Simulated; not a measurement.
# C: from a guess to a relaxed structure, part 2 of 3

Aim: relax a trial structure of C and see where it ends.

DFT PBE, scalar-relativistic, plane waves, PAW. Earlier steps stand in the parts before.

## Step 3: A loose first relaxation

The input, input.yaml:

```yaml
crystal:
  lattice:
    - [-2.12580339, 2.12580339, 2.12580339]
    - [2.12580339, -2.12580339, 2.12580339]
    - [2.12580339, 2.12580339, -2.12580339]
  atoms:
    - { symbol: C, position: [0.70214999, 0.70214999, 0.70214999] }
    - { symbol: C, position: [0.5, 0.0, 0.79785001] }
    - { symbol: C, position: [0.79785001, 0.5, 0.0] }
    - { symbol: C, position: [0.0, 0.79785001, 0.5] }
    - { symbol: C, position: [0.29785001, 0.29785001, 0.29785001] }
    - { symbol: C, position: [0.5, 0.0, 0.20214999] }
    - { symbol: C, position: [0.20214999, 0.5, 0.0] }
    - { symbol: C, position: [0.0, 0.20214999, 0.5] }
basis:
  ecutwfc: 420
kpoints:
  mp_grid: { grid: [6, 6, 6] }
hamiltonian:
  xc: pbe
scf:
  occupations: { method: gaussian, width: 0.1 }
  lower_state_search: "off"
output:
  forces: true
  stress: true
  eigenvalues: true
relax:
  adjacent_minimum: "off"
  f_tol: 0.04
  max_steps: 70
  cell: { stress_tol: 0.4 }
```

Command:

```console
> dft run input.yaml --threads 1 --pin off --max-ram 2048MiB --backend cpu --events-out ev --progress --plain --runs-dir out
```

The log of the run:

```text
Warning: RAYON_NUM_THREADS=1 ignored (pool sized by the plan → 1); use --threads N
Engine: dft, aarch64-unknown-linux-gnu
Pseudopotentials: kind: paw
Pseudopotential: C, paw, valence charge 4, recommended cutoff 420 eV (normal), C.paw
Functional definition: PBE
  parameter kappa = 0.804
  parameter beta = 0.06672455060314922
  exchange = pbe_x(kappa = kappa, mu = beta*pi^2/3)
  correlation = pbe_c(beta = beta)
Crystal: 8 atoms, lattice volume = 38.426 Å³
Basis set: ecut = 420 eV, 767 PW (Γ), exchange–correlation on 50×50×50 points (8 copies of the dense FFT grid, shifted against one another)
Bands: 24, of which v1, the nominal top of the filled ones, is band 16 counted from 1 (15 counted from 0)
Symmetry: 24 space group operations
Space group: Ia-3 (ITA 206), of the structure as read, at distance tolerance 3.4e-5 Å
k-points: 18 of 216
Non-local potential: C, projectors of the file, l = 0: 2, l = 1: 2, l = 2: 1
PAW form: soft (Blöchl's): semilocal exchange-correlation on the pseudo side does not see the compensation charge
PAW one-centre angular grid: C, 110 points (default); XC on 64 Gauss nodes
Initial density: superposition of atomic densities (neutral atoms: chi_scale 0, normalization atom), corrected by the library's trained network
Initial wavefunctions: pseudopotential atomic-orbital guess
Functional: x = pbe(κ = 0.804, μ = 0.2195149727645171), c = pbe(β = 0.06672455060314922)
SCF iter   1: F=—  HF=-1999.101852 eV  |F-HF|=—  |Δ(HF+E_count)|=         —  Δρ=1.20e-2  dr2=2.12e-2  ethr=1.77e-3  ⟨swp⟩=5.2  Hψ=2190  notcnv=0  defer=11
preconditioner: auto → none  [insulator: Δε(μ)=0.464 eV  Ē_g=17.468 eV  σ=0.100 eV  W_gap=1.00  n_scr=12 (ndim 8)  ℏωp=33.9 eV  f_vac=0.000  D(μ)=0.00/eV (n_scr^D=0)  ε∞_Penn≈4.8]
SCF iter   2: F=—  HF=-1999.097340 eV  |F-HF|=—  |Δ(HF+E_count)|=   4.51e-3  Δρ=5.44e-3  dr2=3.71e-3  ethr=6.61e-5  ⟨swp⟩=1.0  Hψ=576  notcnv=0  defer=14
SCF iter   3: F=—  HF=-1999.096933 eV  |F-HF|=—  |Δ(HF+E_count)|=   4.07e-4  Δρ=4.00e-4  dr2=1.28e-5  ethr=1.16e-5  ⟨swp⟩=2.0  Hψ=680  notcnv=0  defer=14
SCF iter   4: F=—  HF=-1999.096948 eV  |F-HF|=—  |Δ(HF+E_count)|=   1.50e-5  Δρ=8.62e-5  dr2=4.89e-7  ethr=4.01e-8  ⟨swp⟩=2.7  Hψ=682  notcnv=0  defer=14
iter 5 did not close the SCF: its close was put off for the readings that it lacked (scf_convergence_deferred on its scf_iter line)
SCF iter   5: F=-1999.096949 eV  HF=-1999.096949 eV  |F-HF|=1.97e-10  |Δ(HF+E_count)|=   7.07e-7  Δρ=2.01e-6  dr2=7.34e-10  ethr=1.53e-9  ⟨swp⟩=2.1  Hψ=683  notcnv=0  defer=14
SCF iter   6: F=-1999.096949 eV  HF=-1999.096949 eV  |F-HF|=6.82e-13  |Δ(HF+E_count)|=  1.27e-10  Δρ=1.66e-7  dr2=3.90e-12  ethr=2.29e-12  ⟨swp⟩=5.7  Hψ=1523  notcnv=0
SCF 1 converged in 6 iterations: F = -1999.096949 eV  dr2 = 3.90e-12
relax step   1: F+E_penalty+E_count = -1999.09694862 eV  Δ(F+E_penalty+E_count) = +0.000e0 eV  max|allowed force component| = 1.441e0 eV/Å  Δτ_max = 0.0000 Å  P = +72.139 GPa  Ω = 38.426 Å³  (6 SCF iters, dr2 threshold 1.00e-7 eV, accepted)
Crystal: 8 atoms, lattice volume = 41.584 Å³
Basis set: ecut = 420 eV, 791 PW (Γ), exchange–correlation on 50×50×50 points (8 copies of the dense FFT grid, shifted against one another)
Initial density: handed on by an earlier stage of this run
Initial wavefunctions: those handed on with the density
iter 1 solved again at ethr=3.71e-4 eV; its pass at ethr=3.10e-3 eV (dr2=1.19e-1 eV) is discarded
SCF iter   1: F=—  HF=-2000.466444 eV  |F-HF|=—  |Δ(HF+E_count)|=         —  Δρ=2.10e-2  dr2=1.17e-1  ethr=3.71e-4  ⟨swp⟩=1.7  Hψ=2790  notcnv=0
preconditioner: auto → none  [insulator: Δε(μ)=1.549 eV  Ē_g=16.620 eV  σ=0.100 eV  W_gap=1.00  n_scr=12 (ndim 8)  ℏωp=32.6 eV  f_vac=0.000  D(μ)=0.00/eV (n_scr^D=0)  ε∞_Penn≈4.8]
SCF iter   2: F=—  HF=-2000.436145 eV  |F-HF|=—  |Δ(HF+E_count)|=   3.03e-2  Δρ=8.43e-3  dr2=1.84e-2  ethr=3.66e-4  ⟨swp⟩=2.0  Hψ=526  notcnv=0
SCF iter   3: F=—  HF=-2000.432059 eV  |F-HF|=—  |Δ(HF+E_count)|=   4.09e-3  Δρ=6.79e-4  dr2=5.91e-5  ethr=5.75e-5  ⟨swp⟩=2.0  Hψ=720  notcnv=0
SCF iter   4: F=—  HF=-2000.432115 eV  |F-HF|=—  |Δ(HF+E_count)|=   5.61e-5  Δρ=3.57e-5  dr2=1.86e-7  ethr=2.50e-9  ⟨swp⟩=5.4  Hψ=2443  notcnv=0
SCF iter   5: F=-2000.432115 eV  HF=-2000.432115 eV  |F-HF|=2.88e-9  |Δ(HF+E_count)|=   2.29e-8  Δρ=5.92e-6  dr2=3.24e-9  ethr=5.81e-10  ⟨swp⟩=1.1  Hψ=1256  notcnv=0
SCF 2 converged in 5 iterations: F = -2000.432115 eV  dr2 = 3.24e-9
relax step   2: F+E_penalty+E_count = -2000.43211532 eV  Δ(F+E_penalty+E_count) = -1.335e0 eV  max|allowed force component| = 7.994e-1 eV/Å  Δτ_max = 0.0253 Å  P = +27.786 GPa  Ω = 41.584 Å³  energy of the carried Pulay correction = -1.979e-2 eV  (5 SCF iters, dr2 threshold 8.00e-7 eV, accepted)
Crystal: 8 atoms, lattice volume = 44.083 Å³
Basis set: ecut = 420 eV, 887 PW (Γ), exchange–correlation on 50×50×50 points (8 copies of the dense FFT grid, shifted against one another)
iter 1 solved again at ethr=2.08e-4 eV; its pass at ethr=3.10e-3 eV (dr2=6.65e-2 eV) is discarded
SCF iter   1: F=—  HF=-2000.831806 eV  |F-HF|=—  |Δ(HF+E_count)|=         —  Δρ=1.58e-2  dr2=6.64e-2  ethr=2.08e-4  ⟨swp⟩=1.2  Hψ=2711  notcnv=0
preconditioner: auto → none  [insulator: Δε(μ)=2.458 eV  Ē_g=16.003 eV  σ=0.100 eV  W_gap=1.00  n_scr=12 (ndim 8)  ℏωp=31.6 eV  f_vac=0.000  D(μ)=0.00/eV (n_scr^D=0)  ε∞_Penn≈4.9]
SCF iter   2: F=—  HF=-2000.814191 eV  |F-HF|=—  |Δ(HF+E_count)|=   1.76e-2  Δρ=6.46e-3  dr2=1.04e-2  ethr=2.07e-4  ⟨swp⟩=1.0  Hψ=432  notcnv=0
SCF iter   3: F=—  HF=-2000.812105 eV  |F-HF|=—  |Δ(HF+E_count)|=   2.09e-3  Δρ=5.78e-4  dr2=4.21e-5  ethr=3.25e-5  ⟨swp⟩=2.0  Hψ=720  notcnv=0
SCF iter   4: F=—  HF=-2000.812138 eV  |F-HF|=—  |Δ(HF+E_count)|=   3.33e-5  Δρ=8.58e-5  dr2=9.45e-7  ethr=1.32e-7  ⟨swp⟩=2.4  Hψ=718  notcnv=0
SCF iter   5: F=-2000.812139 eV  HF=-2000.812139 eV  |F-HF|=5.54e-9  |Δ(HF+E_count)|=   1.06e-6  Δρ=5.77e-6  dr2=3.72e-9  ethr=2.50e-9  ⟨swp⟩=6.1  Hψ=1903  notcnv=0
SCF 3 converged in 5 iterations: F = -2000.812139 eV  dr2 = 3.72e-9
relax step   3: F+E_penalty+E_count = -2000.81213937 eV  Δ(F+E_penalty+E_count) = -3.800e-1 eV  max|allowed force component| = 2.386e-2 eV/Å  Δτ_max = 0.0265 Å  P = +4.996 GPa  Ω = 44.083 Å³  energy of the carried Pulay correction = -3.438e-2 eV  (5 SCF iters, dr2 threshold 8.00e-7 eV, accepted)
Crystal: 8 atoms, lattice volume = 44.553 Å³
iter 1 solved again at ethr=9.97e-6 eV; its pass at ethr=3.10e-3 eV (dr2=3.19e-3 eV) is discarded
SCF iter   1: F=—  HF=-2000.817271 eV  |F-HF|=—  |Δ(HF+E_count)|=         —  Δρ=2.86e-3  dr2=2.95e-3  ethr=9.97e-6  ⟨swp⟩=2.0  Hψ=2289  notcnv=0
preconditioner: auto → none  [insulator: Δε(μ)=2.382 eV  Ē_g=15.860 eV  σ=0.100 eV  W_gap=1.00  n_scr=12 (ndim 8)  ℏωp=31.5 eV  f_vac=0.000  D(μ)=0.00/eV (n_scr^D=0)  ε∞_Penn≈4.9]
SCF iter   2: F=—  HF=-2000.816304 eV  |F-HF|=—  |Δ(HF+E_count)|=   9.68e-4  Δρ=9.97e-4  dr2=3.38e-4  ethr=9.23e-6  ⟨swp⟩=2.1  Hψ=716  notcnv=0
SCF iter   3: F=—  HF=-2000.816222 eV  |F-HF|=—  |Δ(HF+E_count)|=   8.14e-5  Δρ=1.03e-4  dr2=2.14e-6  ethr=1.06e-6  ⟨swp⟩=2.4  Hψ=729  notcnv=0
SCF iter   4: F=-2000.816224 eV  HF=-2000.816224 eV  |F-HF|=5.93e-8  |Δ(HF+E_count)|=   1.46e-6  Δρ=1.65e-5  dr2=4.11e-8  ethr=2.50e-9  ⟨swp⟩=5.9  Hψ=1917  notcnv=0
SCF 4 converged in 4 iterations: F = -2000.816224 eV  dr2 = 4.11e-8
relax step   4: F+E_penalty+E_count = -2000.81622389 eV  Δ(F+E_penalty+E_count) = -4.085e-3 eV  max|allowed force component| = 7.397e-2 eV/Å  Δτ_max = 0.0009 Å  P = -0.149 GPa  Ω = 44.553 Å³  energy of the carried Pulay correction = -3.702e-2 eV  (4 SCF iters, dr2 threshold 8.00e-7 eV, accepted)
Crystal: 8 atoms, lattice volume = 44.591 Å³
iter 1 solved again at ethr=6.21e-7 eV; its pass at ethr=3.10e-3 eV (dr2=1.99e-4 eV) is discarded
SCF iter   1: F=—  HF=-2000.817029 eV  |F-HF|=—  |Δ(HF+E_count)|=         —  Δρ=8.91e-4  dr2=2.03e-4  ethr=6.21e-7  ⟨swp⟩=1.9  Hψ=2203  notcnv=0
preconditioner: auto → none  [insulator: Δε(μ)=2.467 eV  Ē_g=15.857 eV  σ=0.100 eV  W_gap=1.00  n_scr=12 (ndim 8)  ℏωp=31.5 eV  f_vac=0.000  D(μ)=0.00/eV (n_scr^D=0)  ε∞_Penn≈4.9]
SCF iter   2: F=—  HF=-2000.816954 eV  |F-HF|=—  |Δ(HF+E_count)|=   7.46e-5  Δρ=3.32e-4  dr2=2.04e-5  ethr=6.21e-7  ⟨swp⟩=2.3  Hψ=698  notcnv=0
SCF iter   3: F=—  HF=-2000.816949 eV  |F-HF|=—  |Δ(HF+E_count)|=   4.46e-6  Δρ=5.68e-5  dr2=4.06e-7  ethr=6.37e-8  ⟨swp⟩=2.7  Hψ=732  notcnv=0
SCF iter   4: F=-2000.816950 eV  HF=-2000.816950 eV  |F-HF|=1.28e-9  |Δ(HF+E_count)|=   1.29e-7  Δρ=3.91e-6  dr2=1.63e-9  ethr=1.07e-9  ⟨swp⟩=5.1  Hψ=1578  notcnv=0
SCF 5 converged in 4 iterations: F = -2000.816950 eV  dr2 = 1.63e-9
relax step   5: F+E_penalty+E_count = -2000.81694959 eV  Δ(F+E_penalty+E_count) = -7.257e-4 eV  max|allowed force component| = 1.969e-3 eV/Å  Δτ_max = 0.0018 Å  P = -0.001 GPa  Ω = 44.591 Å³  energy of the carried Pulay correction = -3.724e-2 eV  (4 SCF iters, dr2 threshold 3.42e-7 eV, accepted)
Basis set: ecut = 420 eV, 887 PW (Γ), exchange–correlation on 54×54×54 points (8 copies of the dense FFT grid, shifted against one another)
Initial wavefunctions: pseudopotential atomic-orbital guess (no wavefunctions were taken with the density)
iter 1 solved again at ethr=6.44e-7 eV; its pass at ethr=3.10e-3 eV (dr2=2.06e-4 eV) is discarded
SCF iter   1: F=—  HF=-2000.892814 eV  |F-HF|=—  |Δ(HF+E_count)|=         —  Δρ=1.75e-3  dr2=2.10e-4  ethr=6.44e-7  ⟨swp⟩=2.2  Hψ=2994  notcnv=0
preconditioner: auto → none  [insulator: Δε(μ)=2.461 eV  Ē_g=15.853 eV  σ=0.100 eV  W_gap=1.00  n_scr=12 (ndim 8)  ℏωp=31.5 eV  f_vac=0.000  D(μ)=0.00/eV (n_scr^D=0)  ε∞_Penn≈4.9]
SCF iter   2: F=—  HF=-2000.893013 eV  |F-HF|=—  |Δ(HF+E_count)|=   1.99e-4  Δρ=8.68e-4  dr2=4.55e-5  ethr=6.44e-7  ⟨swp⟩=2.0  Hψ=709  notcnv=0
SCF iter   3: F=—  HF=-2000.893094 eV  |F-HF|=—  |Δ(HF+E_count)|=   8.02e-5  Δρ=5.91e-5  dr2=2.33e-7  ethr=1.42e-7  ⟨swp⟩=2.0  Hψ=720  notcnv=0
SCF iter   4: F=—  HF=-2000.893098 eV  |F-HF|=—  |Δ(HF+E_count)|=   4.29e-6  Δρ=3.72e-6  dr2=2.15e-9  ethr=1.60e-11  ⟨swp⟩=4.4  Hψ=2023  notcnv=0
SCF iter   5: F=-2000.893098 eV  HF=-2000.893098 eV  |F-HF|=1.21e-10  |Δ(HF+E_count)|=   1.46e-9  Δρ=7.28e-7  dr2=7.26e-11  ethr=6.73e-12  ⟨swp⟩=2.1  Hψ=1348  notcnv=0
SCF 6 converged in 5 iterations: F = -2000.893098 eV  dr2 = 7.26e-11
relax step   6: F+E_penalty+E_count = -2000.89309795 eV  Δ(F+E_penalty+E_count) = -7.615e-2 eV  max|allowed force component| = 3.929e-3 eV/Å  Δτ_max = 0.0000 Å  P = +2.213 GPa  Ω = 44.591 Å³  stress off target by 2.21e0 GPa  SCF on the basis re-selected at this cell (its energy is not comparable with the rows above)  (5 SCF iters)
basis re-selected at this cell: Δ(F+E_penalty+E_count) = -7.615e-2 eV, ΔP = +2.214 GPa vs the last step (what re-selecting the basis moved, of the pressure what is left beyond the Pulay correction that the steps carried, after the strain that the cell walked since its last selection, with what the two solves' SCF thresholds leave and, on support functions, any second-order correction that the steps lacked; it is no measure of the basis error at this ecutwfc). The dense FFT grid was sized anew with the basis: this SCF ran on 27×27×27 points, the steps before it on 25×25×25, so part of this shift can come from that change (see relax.cell in the input reference). This SCF's stress stands 2.21e0 GPa from its target on what of the cell is left free (relax.cell.stress_tol is 4.00e-1 GPa) and its largest allowed force component is 3.93e-3 eV/Å (relax.f_tol is 4.00e-2 eV/Å): not within both, so this SCF does not close the relaxation
Crystal: 8 atoms, lattice volume = 44.833 Å³
iter 1 solved again at ethr=1.78e-6 eV; its pass at ethr=3.10e-3 eV (dr2=5.71e-4 eV) is discarded
SCF iter   1: F=—  HF=-2000.893455 eV  |F-HF|=—  |Δ(HF+E_count)|=         —  Δρ=1.21e-3  dr2=5.18e-4  ethr=1.78e-6  ⟨swp⟩=2.0  Hψ=2188  notcnv=0
preconditioner: auto → none  [insulator: Δε(μ)=2.465 eV  Ē_g=15.791 eV  σ=0.100 eV  W_gap=1.00  n_scr=12 (ndim 8)  ℏωp=31.4 eV  f_vac=0.000  D(μ)=0.00/eV (n_scr^D=0)  ε∞_Penn≈4.9]
SCF iter   2: F=—  HF=-2000.893302 eV  |F-HF|=—  |Δ(HF+E_count)|=   1.52e-4  Δρ=4.58e-4  dr2=7.16e-5  ethr=1.62e-6  ⟨swp⟩=2.0  Hψ=664  notcnv=0
SCF iter   3: F=-2000.893286 eV  HF=-2000.893286 eV  |F-HF|=2.25e-7  |Δ(HF+E_count)|=   1.61e-5  Δρ=4.05e-5  dr2=2.66e-7  ethr=2.50e-9  ⟨swp⟩=4.2  Hψ=2160  notcnv=0
SCF 7 converged in 3 iterations: F = -2000.893286 eV  dr2 = 2.66e-7
relax step   7: F+E_penalty+E_count = -2000.89328647 eV  Δ(F+E_penalty+E_count) = -1.885e-4 eV  max|allowed force component| = 1.016e-3 eV/Å  Δτ_max = 0.0006 Å  P = +0.046 GPa  Ω = 44.833 Å³  energy of the carried Pulay correction = -1.501e-3 eV  (3 SCF iters, dr2 threshold 8.00e-7 eV, accepted)
iter 1 solved again at ethr=2.37e-8 eV; its pass at ethr=3.10e-3 eV (dr2=7.59e-6 eV) is discarded
SCF iter   1: F=—  HF=-2000.894180 eV  |F-HF|=—  |Δ(HF+E_count)|=         —  Δρ=5.12e-5  dr2=3.52e-7  ethr=2.37e-8  ⟨swp⟩=3.3  Hψ=3260  notcnv=0
preconditioner: auto → none  [insulator: Δε(μ)=2.473 eV  Ē_g=15.792 eV  σ=0.100 eV  W_gap=1.00  n_scr=12 (ndim 8)  ℏωp=31.4 eV  f_vac=0.000  D(μ)=0.00/eV (n_scr^D=0)  ε∞_Penn≈4.9]
SCF iter   2: F=—  HF=-2000.894180 eV  |F-HF|=—  |Δ(HF+E_count)|=   2.22e-7  Δρ=2.54e-5  dr2=8.88e-8  ethr=1.10e-9  ⟨swp⟩=1.3  Hψ=442  notcnv=0
SCF iter   3: F=-2000.894180 eV  HF=-2000.894180 eV  |F-HF|=1.96e-11  |Δ(HF+E_count)|=   5.77e-8  Δρ=1.00e-6  dr2=2.00e-10  ethr=1.60e-11  ⟨swp⟩=4.3  Hψ=1855  notcnv=0
SCF 8 converged in 3 iterations: F = -2000.894180 eV  dr2 = 2.00e-10
relax step   8: F+E_penalty+E_count = -2000.89417999 eV  Δ(F+E_penalty+E_count) = -8.935e-4 eV  max|allowed force component| = 8.810e-4 eV/Å  Δτ_max = 0.0000 Å  P = +0.063 GPa  Ω = 44.833 Å³  stress off target by 6.27e-2 GPa  SCF on the basis re-selected at this cell (its energy is not comparable with the rows above)  (3 SCF iters)
basis re-selected at this cell: Δ(F+E_penalty+E_count) = -8.935e-4 eV, ΔP = +0.017 GPa vs the last step (what re-selecting the basis moved, of the pressure what is left beyond the Pulay correction that the steps carried, after the strain that the cell walked since its last selection, with what the two solves' SCF thresholds leave and, on support functions, any second-order correction that the steps lacked; it is no measure of the basis error at this ecutwfc). This SCF's stress stands 6.27e-2 GPa from its target on what of the cell is left free (relax.cell.stress_tol is 4.00e-1 GPa) and its largest allowed force component is 8.81e-4 eV/Å (relax.f_tol is 4.00e-2 eV/Å): within both
SCF converged after 3 iterations
Free energy (F): -2000.894180 eV
Harris-Foulkes:  -2000.894180 eV  (|F-HF|=1.96e-11)
Internal energy: -2000.894180 eV  (E = F + TS)
E sigma→0 (E₀):  -2000.894180 eV
Fermi energy:    14.738894 eV
--- Per-component energies (eV) ---
  E_band       = 154.226909
  E_kinetic    = 728.337421
  E_local      = -431.386772  (includes V_loc(G=0)·N_el)
  E_nonlocal   = 213.312331
  E_hartree    = 88.169730
  E_xc         = -387.407725
  E_vxc        = -480.930216  (∫ρ·V_xc dr)
  E_paw        = -792.311621  (= ΣΔE_a)
  E_vpaw       = -51.445276  (= ΣTr[D̂ρ^β])
  E_aug_tail   = 0.000072  (compensation charges beyond the density's cutoff)
  E_ewald      = -1419.607616
  E_smearing   = -0.000000  (= −TS)
  E_closure    = -0.000000  (closes the sum)
  Σ components = -2000.894180   (vs F -2000.894180, Δ=0.00e0)
--- Forces (eV/Å), atoms counted from 1 ---
  atom   1  C     -0.00088096    -0.00088096    -0.00088096
  atom   2  C      0.00088096     0.00088096    -0.00088096
  atom   3  C     -0.00088096     0.00088096     0.00088096
  atom   4  C      0.00088096    -0.00088096     0.00088096
  atom   5  C      0.00088096     0.00088096     0.00088096
  atom   6  C     -0.00088096    -0.00088096     0.00088096
  atom   7  C      0.00088096    -0.00088096    -0.00088096
  atom   8  C     -0.00088096     0.00088096    -0.00088096
  max |Σ_I F_I| component: 7.41e-17 eV/Å
--- Stress (GPa, compression-positive) ---
        0.062695       0.000000       0.000000
        0.000000       0.062695      -0.000000
       -0.000000      -0.000000       0.062695
  P = ⅓ Tr σ = 0.0627 GPa (0.627 kbar)
--- Band table (eV; the first three rows and the last of 18) ---
  k-point 0: bands = ["-8.0331", "1.0570", "1.0570", "1.0570", "2.5212", "3.6641", "3.6641", "3.6641", "4.2541", "4.2541", "6.8700", "6.8700", "6.8700", "10.8767", "11.4953", "11.4953", "18.8098", "18.8098", "18.8098", "21.7762", "21.7762", "21.7762", "25.2541", "25.2541"]
  k-point 1: bands = ["-7.7057", "-0.5188", "0.4114", "0.4226", "2.7022", "3.1074", "4.0155", "4.1509", "4.8105", "5.0655", "7.7596", "7.9096", "8.4678", "10.1357", "10.4178", "11.4328", "18.7381", "18.8250", "19.8831", "20.5913", "21.2514", "21.6012", "24.5999", "24.9256"]
  k-point 2: bands = ["-6.7303", "-2.9833", "-0.3240", "-0.3201", "2.2803", "2.3766", "4.8507", "4.9796", "6.8691", "6.9941", "8.0862", "8.5878", "9.2718", "9.8026", "10.3367", "11.5885", "17.5642", "18.4659", "19.2485", "20.9642", "21.6106", "21.6616", "22.0342", "23.3900"]
  k-point 17: bands = ["-3.2556", "-3.2556", "-3.2556", "-0.7230", "-0.7230", "-0.7230", "4.7856", "7.3336", "7.3336", "7.3336", "9.5780", "9.5780", "9.5780", "13.5002", "13.5002", "13.5002", "15.9731", "20.8958", "20.8958", "20.8958", "21.5423", "21.5985", "21.5985", "21.5985"]
--- Relaxed structure (6 steps of the walk, 6 accepted, 2 SCFs on fresh bases) ---
  F+E_penalty+E_count = -2000.89417999 eV   max|allowed force component| = 8.810e-4 eV/Å   (the final SCF, on the basis selected at the relaxed cell)
  cell:  # Å, volume = 44.8335 Å³
    - [-2.237934618379284, 2.237934618379284, 2.237934618379284]
    - [2.237934618379284, -2.237934618379284, 2.237934618379284]
    - [2.237934618379284, 2.237934618379284, -2.237934618379284]
  atoms:
    - { symbol: C, position: [0.6876781139448076, 0.6876781139448076, 0.6876781139448076] }
    - { symbol: C, position: [0.5, 0.0, 0.8123218860551924] }
    - { symbol: C, position: [0.8123218860551924, 0.5, 0.0] }
    - { symbol: C, position: [0.0, 0.8123218860551924, 0.5] }
    - { symbol: C, position: [0.31232188605519234, 0.31232188605519234, 0.31232188605519234] }
    - { symbol: C, position: [0.5, 0.0, 0.18767811394480763] }
    - { symbol: C, position: [0.18767811394480763, 0.5, 0.0] }
    - { symbol: C, position: [0.0, 0.18767811394480763, 0.5] }
```

It took 7.7 s on 1 thread of Arm Neoverse V2, shared host; peak memory 0.29 GiB.

Step by step:

```csv
step,E - E(step 1) (eV/cell),largest force component (eV/Å),pressure (GPa),volume (Å³)
1,0.0000,1.4407,72.14,38.43
2,-1.3352,0.7994,27.79,41.58
3,-1.7152,0.0239,5.00,44.08
4,-1.7193,0.0740,-0.15,44.55
5,-1.7200,0.0020,0.00,44.59
6,-1.7961,0.0039,2.21,44.59
7,-1.7963,0.0010,0.05,44.83
8,-1.7972,0.0009,0.06,44.83
```

Step 1 is the start. Steps 6, 8 each repeat the geometry before them on a plane-wave basis chosen anew, so the energy can jump there without any move.

Lengths and angles in the start's conventional setting:

|  | before | after | change |
| --- | --- | --- | --- |
| a (Å) | 4.252 | 4.476 | +5.3 % |
| b (Å) | 4.252 | 4.476 | +5.3 % |
| c (Å) | 4.252 | 4.476 | +5.3 % |
| volume (Å³/atom) | 4.80 | 5.60 | +16.7 % |
| shortest distance (Å) | 1.489 | 1.455 | -2.3 % |
| space group (0.01 Å) | Ia-3 | Ia-3 | same |

The run keeps the 24 symmetry operations of the start, so it could not have lowered the symmetry.

[end of part 2 of 3]
